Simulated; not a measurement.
# Structures of Sn3O: which is lowest?

Plane-wave DFT with scalar-relativistic PAW potentials, cutoff 420 eV, Γ-centred meshes chosen by cell and gap, Gaussian smearing with energies taken to zero width. Every cell was relaxed (cell and atoms) in a run of its own, within the symmetry of its start. Functional: PBE.

Relaxed structures (starts from databases or built by putting these elements on another compound's sites):
A. Fm-3m, 4 atoms in the computed cell, a = 6.997 Å; sites (symmetry × multiplicity) Sn -43m × 8 + m-3m × 4, O m-3m × 4; start: built
B. P6_322, 8 atoms in the computed cell, a = 6.054 Å, c = 5.785 Å; sites (symmetry × multiplicity) Sn .2. × 6, O 3.2 × 2; start: built
C. R-3c, 8 atoms in the computed cell, a = 5.762 Å, c = 19.074 Å; sites (symmetry × multiplicity) Sn .2 × 18, O -3. × 6; start: built

**Question.** Rank them by energy. Could pressure change the order?

**Answer.**
```csv
structure,group,E − E(lowest) (meV/atom),V (Å³/atom),gap on mesh (eV)
C,R-3c,0.0,22.85,0.00
B,P6_322,2.1,22.95,0.00
A,Fm-3m,335,21.41,0.00
```

C and B are level within the 5 meV/atom that separate runs leave open. A is denser by 1.45 Å³/atom, so pressure favours it: ΔE/ΔV, with ΔE in eV and 1 eV/Å³ = 160.2 GPa, gives about 37 GPa for equal enthalpy if both cells were rigid; at such pressures compression changes ΔV much, so this is a scale only. Other structures may lie lower than all of these, and vibrations aren't counted.

Time and hardware: 3 timed runs behind this (PBE cell relaxation; inputs of 4 to 8 atoms) needed 28 to 84 s of wall time each, on 1 to 2 threads of Intel Xeon 6975P-C (Granite Rapids), where recorded. Launch command of the longest: `dft run input.yaml --threads 2 --pin off --max-ram 7168MiB --backend cpu --events-out ev --progress --plain --runs-dir out`. Some hosts were shared, so the times are rough. The program was a development build.
